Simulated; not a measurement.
## Two runs on TiH₂

The cell was built from the fluorite type and relaxed in the same program, and has space group Fm-3m; it needn't be a known or the stable phase.

First run: DFT, PBE, PAW with the program's default frozen-core files, scalar-relativistic.

Command: `dft run input.yaml --threads 1 --pin off --max-ram 3072MiB --backend cpu --events-out ev --progress --plain --runs-dir out` The run took 17 s on 1 thread of Arm Neoverse V1, with other jobs on the host, peak memory 0.32 GiB.

```yaml
crystal:
  lattice:
    - [0.0, 2.2119148615, 2.2119148615]
    - [2.2119148615, 0.0, 2.2119148615]
    - [2.2119148615, 2.2119148615, 0.0]
  atoms:
    - { symbol: Ti, position: [0.0, 0.0, 0.0] }
    - { symbol: H, position: [0.25, 0.25, 0.25] }
    - { symbol: H, position: [0.75, 0.75, 0.75] }
kpoints:
  mp_grid: { grid: [12, 12, 12] }
  band_path:
    path:
      - [0.0, 0.0, 0.0]
      - [0.5, 0.0, 0.5]
      - [0.625, 0.25, 0.625]
      - [0.375, 0.375, 0.75]
      - [0.0, 0.0, 0.0]
      - [0.5, 0.5, 0.5]
      - [0.5, 0.25, 0.75]
      - [0.5, 0.0, 0.5]
    npoints: 14
scf:
  occupations: { method: fermi_dirac, width: 0.08 }
hamiltonian:
  xc: pbe
  pseudopotentials: { kind: paw }
output:
  forces: true
  stress: true
  eigenvalues: true
  efg: { contact_densities: true }
  populations: true
  bader: true
  dos: { projected: true, de: 0.2, e_range: [-14, 8] }
  write_density: true
  write_potential: true
  elf: true
  volumetric_format: npy
```

Result: converged; pressure 0.00 GPa; no gap on the k mesh; 6 SCF iterations.

The input is then changed:

```diff
@@ -23,4 +23,6 @@
 scf:
   occupations: { method: fermi_dirac, width: 0.08 }
+  eigensolver: { kind: davidson }
+  lower_state_search: "off"
 hamiltonian:
   xc: pbe
@@ -32,9 +34,3 @@
   efg: { contact_densities: true }
   populations: true
-  bader: true
-  dos: { projected: true, de: 0.2, e_range: [-14, 8] }
-  write_density: true
-  write_potential: true
-  elf: true
-  volumetric_format: npy
```

Task: Predict the outcome of the changed run.

Result: It converged; energy at zero smearing 0.0 meV/atom from the first run; pressure 0.00 GPa; no gap on the k mesh; 6 SCF iterations.
